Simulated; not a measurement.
# ThSb (rocksalt): zero-pressure volume and bulk modulus with revPBE + D4

What volume and stiffness does revPBE + D4 give for ThSb (rocksalt)?

Computed with an electronic-structure code (DFT revPBE + D4, scalar-relativistic, plane waves, PAW, unless a step's input says otherwise).

2 further runs of the same task are left out: 1 for a known fault of the program, 1 that didn't finish.

## Step 1: Starting point

It takes space group Fm-3m (No. 225, cubic). The conventional cell has a = 6.318 Å, b = 6.318 Å, c = 6.318 Å, α = 90.00°, β = 90.00°, γ = 90.00°. Around Th (site symmetry m-3m) lie 6 Sb at 3.16 Å. Sb (site symmetry m-3m) has 6 Th at 3.16 Å as nearest neighbours.

As a file:

```cif
data_structure
_symmetry_space_group_name_H-M 'P 1'
_symmetry_Int_Tables_number 1
_cell_length_a 4.4675
_cell_length_b 4.4675
_cell_length_c 4.4675
_cell_angle_alpha 60.000
_cell_angle_beta 60.000
_cell_angle_gamma 60.000
_cell_volume 63.05
loop_
_atom_site_label
_atom_site_type_symbol
_atom_site_fract_x
_atom_site_fract_y
_atom_site_fract_z
_atom_site_occupancy
Th1 Th 0.50000 0.50000 0.50000 1
Sb1 Sb 0.00000 0.00000 0.00000 1
```

At PBE, an earlier run found 2.12 GPa for this cell of 31.525 Å³/atom (6×6×6 mesh), a metal on this mesh.

## Step 2: At the given cell

File input.yaml:

```yaml
crystal:
  lattice:
    - [0.0, 3.158998374, 3.158998374]
    - [3.158998374, 0.0, 3.158998374]
    - [3.158998374, 3.158998374, 0.0]
  atoms:
    - { symbol: Th, position: [0.5, 0.5, 0.5] }
    - { symbol: Sb, position: [0.0, 0.0, 0.0] }
basis:
  ecutwfc: 420
  ecutrho_ratio: 4
kpoints:
  mp_grid: { grid: [6, 6, 6] }
hamiltonian:
  xc: revpbe
  dispersion: d4
scf:
  occupations: { method: gaussian, width: 0.05 }
output:
  forces: true
  stress: true
  eigenvalues: true
```

Command:

```
> dft run input.yaml --threads 4 --pin off --max-ram 6144MiB --backend cpu --events-out ev --progress --plain --runs-dir out
```

What it wrote (excerpt; [...] marks lines left out):

```text
Warning: RAYON_NUM_THREADS=4 ignored (pool sized by the plan → 4); use --threads N
[...]
Pseudopotentials: kind: paw
Pseudopotential: Th, paw, valence charge 12, recommended cutoff 420 eV (normal), Th.paw
Pseudopotential: Sb, paw, valence charge 15, recommended cutoff 420 eV (normal), Sb.paw
Functional definition: revPBE
[...]
Crystal: 2 atoms, lattice volume = 63.049 Å³
Basis set: ecut = 420 eV, 1243 PW (Γ), exchange–correlation on 60×60×60 points (8 copies of the dense FFT grid, shifted against one another)
Bands: 18, of which v1, the nominal top of the filled ones, is band 14 counted from 1 (13 counted from 0)
Symmetry: 48 space group operations
Space group: Fm-3m (ITA 225), of the structure as read, at distance tolerance 4.0e-5 Å
k-points: 16 of 216
[...]
SCF iter   1: F=—  HF=-19740.587937 eV  |F-HF|=—  |Δ(HF+E_count)|=         —  Δρ=1.88e-3  dr2=9.50e-4  ethr=1.77e-3  ⟨swp⟩=5.6  Hψ=1285  notcnv=0
[...]
SCF iter   6: F=-19740.586957 eV  HF=-19740.586957 eV  |F-HF|=1.12e-9  |Δ(HF+E_count)|=   9.23e-8  Δρ=5.09e-6  dr2=6.41e-9  ethr=3.70e-10  ⟨swp⟩=6.9  Hψ=1263  notcnv=0
[...]
SCF converged after 6 iterations
Free energy (F): -19740.586957 eV
[...]
E sigma→0 (E₀):  -19740.586506 eV
Entropy (-TS):   -0.000902 eV (-0.451 meV/atom)
Fermi energy:    13.087010 eV
[...]
--- Forces (eV/Å), atoms counted from 1 ---
  atom   1  Th     0.00000000    -0.00000000    -0.00000000
  atom   2  Sb    -0.00000000     0.00000000     0.00000000
[...]
--- Stress (GPa, compression-positive) ---
       -0.793620      -0.000000      -0.000000
       -0.000000      -0.793620      -0.000000
        0.000000       0.000000      -0.793620
  P = ⅓ Tr σ = -0.7936 GPa (-7.936 kbar)
--- Band table (eV; the first three rows and the last of 16) ---
  k-point 0: bands = ["-27.1125", "-15.5787", "-15.5787", "-15.5333", "-15.5333", "-15.5333", "-4.9406", "-4.9406", "-4.9406", "2.6299", "11.8830", "11.8830", "11.8830", "13.0721", "13.0721", "13.0721", "13.9791", "13.9791"]
[...]
```

It took 0.59 s on 4 threads of Arm Neoverse V2, shared host; peak memory 0.35 GiB.

Result: volume 31.525 Å³/atom, pressure -0.79 GPa, a metal on this mesh.

## Step 3: Stepping to 31.358 Å³/atom

Edit input.yaml of step 2 so:

```diff
@@ -2,5 +2,5 @@
   lattice:
-    - [0.0, 3.158998374, 3.158998374]
-    - [3.158998374, 0.0, 3.158998374]
-    - [3.158998374, 3.158998374, 0.0]
+    - [0.0, 3.1534173133, 3.1534173133]
+    - [3.1534173133, 0.0, 3.1534173133]
+    - [3.1534173133, 3.1534173133, 0.0]
   atoms:
```

Command:

```
> dft run input.yaml --threads 4 --pin off --max-ram 6144MiB --backend cpu --events-out ev --progress --plain --runs-dir out
```

What it wrote (excerpt; [...] marks lines left out):

```text
Warning: RAYON_NUM_THREADS=4 ignored (pool sized by the plan → 4); use --threads N
[...]
[... 4 set-up lines as earlier in the session ...]
[...]
Crystal: 2 atoms, lattice volume = 62.715 Å³
Basis set: ecut = 420 eV, 1243 PW (Γ), exchange–correlation on 60×60×60 points (8 copies of the dense FFT grid, shifted against one another)
Bands: 18, of which v1, the nominal top of the filled ones, is band 14 counted from 1 (13 counted from 0)
[... 2 set-up lines as earlier in the session ...]
k-points: 16 of 216
[...]
SCF iter   1: F=—  HF=-19740.589125 eV  |F-HF|=—  |Δ(HF+E_count)|=         —  Δρ=1.88e-3  dr2=9.55e-4  ethr=1.77e-3  ⟨swp⟩=5.4  Hψ=1282  notcnv=0
[...]
SCF iter   6: F=-19740.588140 eV  HF=-19740.588140 eV  |F-HF|=2.02e-9  |Δ(HF+E_count)|=   1.00e-7  Δρ=5.43e-6  dr2=7.44e-9  ethr=3.70e-10  ⟨swp⟩=6.9  Hψ=1272  notcnv=0
[...]
SCF converged after 6 iterations
Free energy (F): -19740.588140 eV
[...]
E sigma→0 (E₀):  -19740.587687 eV
Entropy (-TS):   -0.000905 eV (-0.453 meV/atom)
Fermi energy:    13.163509 eV
[...]
--- Forces (eV/Å), atoms counted from 1 ---
  atom   1  Th     0.00000000    -0.00000000    -0.00000000
  atom   2  Sb    -0.00000000     0.00000000    -0.00000000
[...]
--- Stress (GPa, compression-positive) ---
       -0.350042      -0.000000      -0.000000
       -0.000000      -0.350042      -0.000000
        0.000000       0.000000      -0.350042
  P = ⅓ Tr σ = -0.3500 GPa (-3.500 kbar)
--- Band table (eV; the first three rows and the last of 16) ---
  k-point 0: bands = ["-27.0154", "-15.5010", "-15.5010", "-15.4549", "-15.4549", "-15.4549", "-4.8463", "-4.8463", "-4.8463", "2.6912", "11.9618", "11.9618", "11.9618", "13.1482", "13.1482", "13.1482", "14.0651", "14.0651"]
[...]
```

Wall time 0.56 s (4 threads of Arm Neoverse V2, shared host); peak memory 0.35 GiB.

Read off: volume 31.358 Å³/atom, pressure -0.35 GPa, a metal on this mesh.

## Step 4: Stepping to 31.229 Å³/atom

Edit input.yaml of step 3 so:

```diff
@@ -2,5 +2,5 @@
   lattice:
-    - [0.0, 3.1534173133, 3.1534173133]
-    - [3.1534173133, 0.0, 3.1534173133]
-    - [3.1534173133, 3.1534173133, 0.0]
+    - [0.0, 3.1491120212, 3.1491120212]
+    - [3.1491120212, 0.0, 3.1491120212]
+    - [3.1491120212, 3.1491120212, 0.0]
   atoms:
```

Command:

```
> dft run input.yaml --threads 4 --pin off --max-ram 6144MiB --backend cpu --events-out ev --progress --plain --runs-dir out
```

What it wrote (excerpt; [...] marks lines left out):

```text
Warning: RAYON_NUM_THREADS=4 ignored (pool sized by the plan → 4); use --threads N
[...]
[... 4 set-up lines as earlier in the session ...]
[...]
Crystal: 2 atoms, lattice volume = 62.459 Å³
Basis set: ecut = 420 eV, 1243 PW (Γ), exchange–correlation on 60×60×60 points (8 copies of the dense FFT grid, shifted against one another)
Bands: 18, of which v1, the nominal top of the filled ones, is band 14 counted from 1 (13 counted from 0)
[... 2 set-up lines as earlier in the session ...]
k-points: 16 of 216
[...]
SCF iter   1: F=—  HF=-19740.589502 eV  |F-HF|=—  |Δ(HF+E_count)|=         —  Δρ=1.89e-3  dr2=9.57e-4  ethr=1.77e-3  ⟨swp⟩=5.6  Hψ=1279  notcnv=0
[...]
SCF iter   6: F=-19740.588418 eV  HF=-19740.588418 eV  |F-HF|=3.22e-9  |Δ(HF+E_count)|=   9.87e-8  Δρ=5.97e-6  dr2=8.92e-9  ethr=3.70e-10  ⟨swp⟩=6.8  Hψ=1272  notcnv=0
[...]
SCF converged after 6 iterations
Free energy (F): -19740.588418 eV
[...]
E sigma→0 (E₀):  -19740.587964 eV
Entropy (-TS):   -0.000908 eV (-0.454 meV/atom)
Fermi energy:    13.222832 eV
[...]
--- Forces (eV/Å), atoms counted from 1 ---
  atom   1  Th     0.00000000    -0.00000000     0.00000000
  atom   2  Sb    -0.00000000     0.00000000     0.00000000
[...]
--- Stress (GPa, compression-positive) ---
       -0.000207       0.000000       0.000000
        0.000000      -0.000207       0.000000
        0.000000       0.000000      -0.000207
  P = ⅓ Tr σ = -0.0002 GPa (-0.002 kbar)
--- Band table (eV; the first three rows and the last of 16) ---
  k-point 0: bands = ["-26.9400", "-15.4407", "-15.4407", "-15.3941", "-15.3941", "-15.3941", "-4.7733", "-4.7733", "-4.7733", "2.7388", "12.0229", "12.0229", "12.0229", "13.2073", "13.2073", "13.2073", "14.1305", "14.1319"]
[...]
```

Run time: 0.53 s. Hardware: 4 threads of Arm Neoverse V2, shared host; peak memory 0.35 GiB.

Read off: volume 31.229 Å³/atom, pressure 0.00 GPa, metallic.

## Step 5: Volume × 0.98 of the new zero

Edit input.yaml of step 4 so:

```diff
@@ -2,5 +2,5 @@
   lattice:
-    - [0.0, 3.1491120212, 3.1491120212]
-    - [3.1491120212, 0.0, 3.1491120212]
-    - [3.1491120212, 3.1491120212, 0.0]
+    - [0.0, 3.1279764044, 3.1279764044]
+    - [3.1279764044, 0.0, 3.1279764044]
+    - [3.1279764044, 3.1279764044, 0.0]
   atoms:
```

Command:

```
> dft run input.yaml --threads 4 --pin off --max-ram 6144MiB --backend cpu --events-out ev --progress --plain --runs-dir out
```

What it wrote (excerpt; [...] marks lines left out):

```text
Warning: RAYON_NUM_THREADS=4 ignored (pool sized by the plan → 4); use --threads N
[...]
[... 4 set-up lines as earlier in the session ...]
[...]
Crystal: 2 atoms, lattice volume = 61.210 Å³
Basis set: ecut = 420 eV, 1243 PW (Γ), exchange–correlation on 60×60×60 points (8 copies of the dense FFT grid, shifted against one another)
Bands: 18, of which v1, the nominal top of the filled ones, is band 14 counted from 1 (13 counted from 0)
[... 1 set-up line as earlier in the session ...]
Space group: Fm-3m (ITA 225), of the structure as read, at distance tolerance 3.9e-5 Å
k-points: 16 of 216
[...]
SCF iter   1: F=—  HF=-19740.582374 eV  |F-HF|=—  |Δ(HF+E_count)|=         —  Δρ=1.87e-3  dr2=9.68e-4  ethr=1.77e-3  ⟨swp⟩=5.6  Hψ=1282  notcnv=0
[...]
SCF iter   6: F=-19740.581450 eV  HF=-19740.581450 eV  |F-HF|=6.41e-9  |Δ(HF+E_count)|=   1.37e-7  Δρ=6.80e-6  dr2=1.25e-8  ethr=3.70e-10  ⟨swp⟩=7.0  Hψ=1293  notcnv=0
[...]
SCF converged after 6 iterations
Free energy (F): -19740.581450 eV
[...]
E sigma→0 (E₀):  -19740.580989 eV
Entropy (-TS):   -0.000921 eV (-0.461 meV/atom)
Fermi energy:    13.518096 eV
[...]
--- Forces (eV/Å), atoms counted from 1 ---
  atom   1  Th     0.00000000     0.00000000     0.00000000
  atom   2  Sb    -0.00000000     0.00000000     0.00000000
[...]
--- Stress (GPa, compression-positive) ---
        1.819504       0.000000      -0.000000
        0.000000       1.819504      -0.000000
       -0.000000       0.000000       1.819504
  P = ⅓ Tr σ = 1.8195 GPa (18.195 kbar)
--- Band table (eV; the first three rows and the last of 16) ---
  k-point 0: bands = ["-26.5652", "-15.1411", "-15.1411", "-15.0918", "-15.0918", "-15.0918", "-4.4098", "-4.4098", "-4.4098", "2.9766", "12.3276", "12.3276", "12.3276", "13.5013", "13.5013", "13.5013", "14.4542", "14.4647"]
[...]
```

It took 0.56 s on 4 threads of Arm Neoverse V2, shared host; peak memory 0.35 GiB.

In short: volume 30.605 Å³/atom, pressure 1.82 GPa, no gap.

## Step 6: Volume × 1.02 of the new zero

Edit input.yaml of step 5 so:

```diff
@@ -2,5 +2,5 @@
   lattice:
-    - [0.0, 3.1279764044, 3.1279764044]
-    - [3.1279764044, 0.0, 3.1279764044]
-    - [3.1279764044, 3.1279764044, 0.0]
+    - [0.0, 3.1699676755, 3.1699676755]
+    - [3.1699676755, 0.0, 3.1699676755]
+    - [3.1699676755, 3.1699676755, 0.0]
   atoms:
```

Command:

```
> dft run input.yaml --threads 4 --pin off --max-ram 6144MiB --backend cpu --events-out ev --progress --plain --runs-dir out
```

What it wrote (excerpt; [...] marks lines left out):

```text
Warning: RAYON_NUM_THREADS=4 ignored (pool sized by the plan → 4); use --threads N
[...]
[... 4 set-up lines as earlier in the session ...]
[...]
Crystal: 2 atoms, lattice volume = 63.708 Å³
Basis set: ecut = 420 eV, 1243 PW (Γ), exchange–correlation on 60×60×60 points (8 copies of the dense FFT grid, shifted against one another)
Bands: 18, of which v1, the nominal top of the filled ones, is band 14 counted from 1 (13 counted from 0)
[... 2 set-up lines as earlier in the session ...]
k-points: 16 of 216
[...]
SCF iter   1: F=—  HF=-19740.583032 eV  |F-HF|=—  |Δ(HF+E_count)|=         —  Δρ=1.90e-3  dr2=9.48e-4  ethr=1.77e-3  ⟨swp⟩=5.7  Hψ=1282  notcnv=0
[...]
SCF iter   6: F=-19740.581935 eV  HF=-19740.581935 eV  |F-HF|=2.11e-10  |Δ(HF+E_count)|=   7.56e-8  Δρ=4.85e-6  dr2=5.61e-9  ethr=3.70e-10  ⟨swp⟩=7.0  Hψ=1252  notcnv=0
[...]
SCF converged after 6 iterations
Free energy (F): -19740.581935 eV
[...]
E sigma→0 (E₀):  -19740.581487 eV
Entropy (-TS):   -0.000896 eV (-0.448 meV/atom)
Fermi energy:    12.937984 eV
[...]
--- Forces (eV/Å), atoms counted from 1 ---
  atom   1  Th     0.00000000     0.00000000     0.00000000
  atom   2  Sb    -0.00000000     0.00000000     0.00000000
[...]
--- Stress (GPa, compression-positive) ---
       -1.631742      -0.000000       0.000000
       -0.000000      -1.631742       0.000000
       -0.000000      -0.000000      -1.631742
  P = ⅓ Tr σ = -1.6317 GPa (-16.317 kbar)
--- Band table (eV; the first three rows and the last of 16) ---
  k-point 0: bands = ["-27.3019", "-15.7302", "-15.7302", "-15.6860", "-15.6860", "-15.6860", "-5.1243", "-5.1243", "-5.1243", "2.5106", "11.7297", "11.7297", "11.7297", "12.9238", "12.9238", "12.9238", "13.8116", "13.8116"]
[...]
```

Run time: 0.54 s. Hardware: 4 threads of Arm Neoverse V2, shared host; peak memory 0.35 GiB.

This gives: volume 31.854 Å³/atom, pressure -1.63 GPa, metallic.

## Step 7: Volume × 0.96 of the new zero

Edit input.yaml of step 6 so:

```diff
@@ -2,5 +2,5 @@
   lattice:
-    - [0.0, 3.1699676755, 3.1699676755]
-    - [3.1699676755, 0.0, 3.1699676755]
-    - [3.1699676755, 3.1699676755, 0.0]
+    - [0.0, 3.106551236, 3.106551236]
+    - [3.106551236, 0.0, 3.106551236]
+    - [3.106551236, 3.106551236, 0.0]
   atoms:
```

Command:

```
> dft run input.yaml --threads 4 --pin off --max-ram 6144MiB --backend cpu --events-out ev --progress --plain --runs-dir out
```

What it wrote (excerpt; [...] marks lines left out):

```text
Warning: RAYON_NUM_THREADS=4 ignored (pool sized by the plan → 4); use --threads N
[...]
[... 4 set-up lines as earlier in the session ...]
[...]
Crystal: 2 atoms, lattice volume = 59.961 Å³
Basis set: ecut = 420 eV, 1211 PW (Γ), exchange–correlation on 60×60×60 points (8 copies of the dense FFT grid, shifted against one another)
Bands: 18, of which v1, the nominal top of the filled ones, is band 14 counted from 1 (13 counted from 0)
[... 2 set-up lines as earlier in the session ...]
k-points: 16 of 216
[...]
SCF iter   1: F=—  HF=-19740.560505 eV  |F-HF|=—  |Δ(HF+E_count)|=         —  Δρ=1.87e-3  dr2=9.61e-4  ethr=1.77e-3  ⟨swp⟩=5.7  Hψ=1286  notcnv=0
[...]
SCF iter   6: F=-19740.559508 eV  HF=-19740.559508 eV  |F-HF|=1.03e-8  |Δ(HF+E_count)|=   1.61e-7  Δρ=7.80e-6  dr2=1.69e-8  ethr=3.70e-10  ⟨swp⟩=6.9  Hψ=1314  notcnv=0
[...]
SCF converged after 6 iterations
Free energy (F): -19740.559508 eV
[...]
E sigma→0 (E₀):  -19740.559039 eV
Entropy (-TS):   -0.000939 eV (-0.470 meV/atom)
Fermi energy:    13.824455 eV
[...]
--- Forces (eV/Å), atoms counted from 1 ---
  atom   1  Th     0.00000000    -0.00000000    -0.00000000
  atom   2  Sb    -0.00000000     0.00000000    -0.00000000
[...]
--- Stress (GPa, compression-positive) ---
        3.847229       0.000000       0.000000
        0.000000       3.847229       0.000000
        0.000000      -0.000000       3.847229
  P = ⅓ Tr σ = 3.8472 GPa (38.472 kbar)
--- Band table (eV; the first three rows and the last of 16) ---
  k-point 0: bands = ["-26.1767", "-14.8308", "-14.8308", "-14.7787", "-14.7787", "-14.7787", "-4.0333", "-4.0333", "-4.0333", "3.2247", "12.6444", "12.6444", "12.6444", "13.8065", "13.8065", "13.8065", "14.7884", "14.8107"]
[...]
```

Run time: 0.57 s. Hardware: 4 threads of Arm Neoverse V2, shared host; peak memory 0.35 GiB.

In short: volume 29.980 Å³/atom, pressure 3.85 GPa, a metal on this mesh.

## Step 8: Volume × 1.04 of the new zero

Edit input.yaml of step 7 so:

```diff
@@ -2,5 +2,5 @@
   lattice:
-    - [0.0, 3.106551236, 3.106551236]
-    - [3.106551236, 0.0, 3.106551236]
-    - [3.106551236, 3.106551236, 0.0]
+    - [0.0, 3.190552458, 3.190552458]
+    - [3.190552458, 0.0, 3.190552458]
+    - [3.190552458, 3.190552458, 0.0]
   atoms:
```

Command:

```
> dft run input.yaml --threads 4 --pin off --max-ram 6144MiB --backend cpu --events-out ev --progress --plain --runs-dir out
```

What it wrote (excerpt; [...] marks lines left out):

```text
Warning: RAYON_NUM_THREADS=4 ignored (pool sized by the plan → 4); use --threads N
[...]
[... 4 set-up lines as earlier in the session ...]
[...]
Crystal: 2 atoms, lattice volume = 64.957 Å³
Basis set: ecut = 420 eV, 1243 PW (Γ), exchange–correlation on 64×64×64 points (8 copies of the dense FFT grid, shifted against one another)
Bands: 18, of which v1, the nominal top of the filled ones, is band 14 counted from 1 (13 counted from 0)
[... 2 set-up lines as earlier in the session ...]
k-points: 16 of 216
[...]
SCF iter   1: F=—  HF=-19740.564467 eV  |F-HF|=—  |Δ(HF+E_count)|=         —  Δρ=1.94e-3  dr2=9.96e-4  ethr=1.77e-3  ⟨swp⟩=5.8  Hψ=1298  notcnv=0
[...]
SCF iter   6: F=-19740.563414 eV  HF=-19740.563414 eV  |F-HF|=9.46e-11  |Δ(HF+E_count)|=   9.49e-8  Δρ=4.62e-6  dr2=5.37e-9  ethr=3.70e-10  ⟨swp⟩=6.8  Hψ=1267  notcnv=0
[...]
SCF converged after 6 iterations
Free energy (F): -19740.563414 eV
[...]
E sigma→0 (E₀):  -19740.562971 eV
Entropy (-TS):   -0.000886 eV (-0.443 meV/atom)
Fermi energy:    12.662965 eV
[...]
--- Forces (eV/Å), atoms counted from 1 ---
  atom   1  Th     0.00000000    -0.00000000    -0.00000000
  atom   2  Sb    -0.00000000     0.00000000     0.00000000
[...]
--- Stress (GPa, compression-positive) ---
       -3.095368      -0.000000      -0.000000
       -0.000000      -3.095368      -0.000000
        0.000000       0.000000      -3.095368
  P = ⅓ Tr σ = -3.0954 GPa (-30.954 kbar)
--- Band table (eV; the first three rows and the last of 16) ---
  k-point 0: bands = ["-27.6515", "-16.0101", "-16.0101", "-15.9683", "-15.9683", "-15.9683", "-5.4635", "-5.4635", "-5.4635", "2.2913", "11.4472", "11.4472", "11.4472", "12.6502", "12.6502", "12.6502", "13.5031", "13.5031"]
[...]
```

Run time: 0.59 s. Hardware: 4 threads of Arm Neoverse V2, shared host; peak memory 0.36 GiB.

This gives: volume 32.479 Å³/atom, pressure -3.10 GPa, no gap.

## Step 9: Energy and pressure against volume

Energies have the smearing extrapolated to zero and count from the lowest point.

```csv
volume (Å³/atom),energy (meV/atom),pressure (GPa)
29.980,14.46,3.85
30.605,3.49,1.82
31.229,0.00,0.00
31.854,3.24,-1.63
32.479,12.50,-3.10
```

volume (Å³/atom), energy (meV/atom) and a bar:
```
    29.98       14.5 ##############################
    30.60        3.5 #######
    31.23        0.0 
    31.85        3.2 #######
    32.48       12.5 ##########################
```

## Step 10: Outcome

| quantity | value |
| --- | --- |
| V0 | 31.230 Å³/atom |
| B0 | 86 GPa |
| gap on the mesh | none (metal) |
| dispersion energy | -763 meV/atom |
| time in all | 3.9 s |

revPBE + D4 puts the minimum at 31.23 Å³/atom, -0.9 % from the cell given, which stood at 2.1 GPa under PBE, with a bulk modulus of 86 GPa. The PAW datasets were made for PBE. Spin–orbit coupling is left out, though the cell holds Th; in elements this heavy it can shift levels and gaps by tenths of an eV.
